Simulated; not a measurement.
All numbers below come from DFT PBE, scalar-relativistic, plane waves, PAW. All cells share a 420 eV cutoff and Γ-centred k meshes spaced at most about 0.3 Å⁻¹ (about 0.25 or finer for metals, 2π included). No spin polarisation.

Formation energies are uncorrected and refer to the elements' standard structures at the same level (Cl₂ as a molecule).

All energies are static (0 K, no zero-point motion). Only the structures computed here compete, so a lower one can exist.

A search for In₃Cl gave 4 distinct relaxed structures, 1 of them from databases. Coordination counts In atoms around Cl (those within 1.25 times the shortest such distance or 1.15 times the sum of covalent radii; a plus sign parts nearer from farther groups; the shortest distance is added where it is long for a bond). Cells relaxed within their symmetry can be saddle points.

Question: What is the best candidate for In₃Cl?

Answer: The one with space group P4/mmm (No. 123), reached from: ZrCd3 type (P4/mmm). It has a = 5.619 Å, c = 3.449 Å, 27.2 Å³/atom, no gap on the mesh. In on a site of symmetry mmm has 4 Cl at 3.30 Å, 6 In at 3.30–3.45 Å and 4 In at 3.97 Å; In on a site of symmetry 4/mmm is surrounded by 10 In at 3.30–3.45 Å and 4 Cl at 3.97 Å; Cl is surrounded by 8 In at 3.30 Å, 2 Cl at 3.45 Å and 4 In at 3.97 Å. Its energy over the elements is −0.33 eV/atom. A negative formation energy is needed for stability but isn't enough: competing phases decide. It is an invented cell; the lowest one relaxed from a database has space group P6_3/mmc (No. 194) and lies 85 meV/atom higher.

```cif
data_structure
_symmetry_space_group_name_H-M 'P 1'
_symmetry_Int_Tables_number 1
_cell_length_a 5.6194
_cell_length_b 5.6194
_cell_length_c 3.4491
_cell_angle_alpha 90.000
_cell_angle_beta 90.000
_cell_angle_gamma 90.000
_cell_volume 108.92
loop_
_atom_site_label
_atom_site_type_symbol
_atom_site_fract_x
_atom_site_fract_y
_atom_site_fract_z
_atom_site_occupancy
In1 In 0.00000 0.50000 0.50000 1
In2 In 0.50000 0.00000 0.50000 1
In3 In 0.50000 0.50000 0.00000 1
Cl1 Cl 0.00000 0.00000 0.00000 1
```

Question: How much higher is the Pm-3m structure with 28.4 Å³/atom and coordination Cl 12 from 3.4 Å (reached from: Cu3Au (L1_2) type (Pm-3m))?

Answer: 106 meV/atom. It has no gap on its mesh.

Question: How much higher is the Fm-3m structure with 27.3 Å³/atom and coordination Cl 8+6 from 3.3 Å (reached from: anti-BiF3 (D0_3) type (Fm-3m))?

Answer: 125 meV/atom. It has the BiF3 (D0_3) type. It has no gap on its mesh.

Some candidate types were left out of the draw beforehand, so a known form may be missing.
